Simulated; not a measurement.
PdAu:

```
Pd Au
1.0
     0.00000    2.43460    2.43460
     2.43460    0.00000    2.43460
     2.43460    2.43460    0.00000
Pd Au
1 1
Direct
  0.00000 0.00000 0.00000
  0.50000 0.50000 0.50000
```

The cell was built by a generator and needn't be a form met in nature.

```yaml
Program: an electronic-structure code
Task: relaxation of cell and atoms
Functional: revPBE
Dispersion: D4
Potentials_or_basis: built-in PAW
Cutoff: "420 eV (not typed: the program's choice for these potentials)"
k_mesh: 9 × 9 × 9
Occupations: fermi-dirac, width 0.05 eV
Spin: no spin polarisation
```

At the start: volume 14.43 Å³/atom.

Question: Where does the relaxation end?

Answer: It ends after 8 steps and the volume is 18.57 Å³/atom (+28.7 %); space group Fm-3m (No. 225, to 0.05 Å).

The path:
```
step  energy change (eV)  largest force (eV/Å)  volume (Å³)
   1              0.0000                0.0000        28.86
   2             -1.0578                0.0000        33.29
   3             -1.2299                0.0000        35.60
   4             -1.2530                0.0000        37.26
   5             -1.2539                0.0000        37.00
   6             -1.2628                0.0000        37.00
   7             -1.2630                0.0000        37.14
   8             -1.2630                0.0000        37.14
```

Final structure:
```yaml
crystal:
  lattice:
    - [0.00000, 2.64811, 2.64811]
    - [2.64811, 0.00000, 2.64811]
    - [2.64811, 2.64811, 0.00000]
  atoms:
    - { symbol: Pd, position: [0.00000, 0.00000, 0.00000] }
    - { symbol: Au, position: [0.50000, 0.50000, 0.50000] }
```

Caveat: the volume moved by over 15 %; the plane-wave basis is chosen anew once the cell has moved, so the energies of steps on either side of that aren't comparable; pairwise dispersion overbinds metals, which lowers pressure and volume; the PAW data sets come from PBE, with cores solved anew for the run's functional, which leaves a small shift of forces and pressure.

The revPBE+D4 cell relaxation behind this (2 atoms in its input) took 8.9 s of wall time on 2 threads of Arm Neoverse V1, with a peak memory of 0.33 GiB. Launch command: `dft run input.yaml --threads 2 --pin off --max-ram 5632MiB --backend cpu --events-out ev --progress --plain --runs-dir out`. The host was shared with other jobs. The program was a development build.
